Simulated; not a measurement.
# Rh, simple cubic: geometry optimisation

Level of theory: DFT, RPBE, plane waves (420 eV) with PAW, scalar-relativistic. (PAW data from PBE, frozen cores regenerated.)

k-point mesh 13×13×13, Fermi-Dirac smearing 0.1 eV, no spin polarisation. Cell and atoms relax.

Starting structure:

```
CELL_PARAMETERS angstrom
2.45806 0.00000 0.00000
0.00000 2.45806 0.00000
0.00000 0.00000 2.45806
ATOMIC_POSITIONS crystal
Rh 0.00000 0.00000 0.00000
```

Task: The pressure at the start is 26.3 GPa. By how much does the volume change?

Result: From 14.85 to 16.70 Å³ per atom, 12.4 %. The final cell has a = 2.556 Å.

Task: How much energy does the relaxation gain?

Result: 134.7 meV per atom.

Path of the relaxation (the plane waves are chosen anew near the end, which can shift the energy a little):

```tsv
step	E − E(final) (meV/atom)	V (Å³/atom)	P (GPa)	max force (eV/Å)
0	134.66	14.852	26.31	0.000
1	8.32	17.179	-4.37	0.000
2	1.67	16.804	-0.99	0.000
3	1.28	16.705	-0.03	0.000
4	0.00	16.705	-0.05	0.000
5	0.00	16.700	0.00	0.000
6	0.00	16.700	0.00	0.000
```

Timing: the RPBE relaxation behind this needed 4.2 s of wall time on 2 threads of Arm Neoverse V1. The host was shared, and the program was a development build.
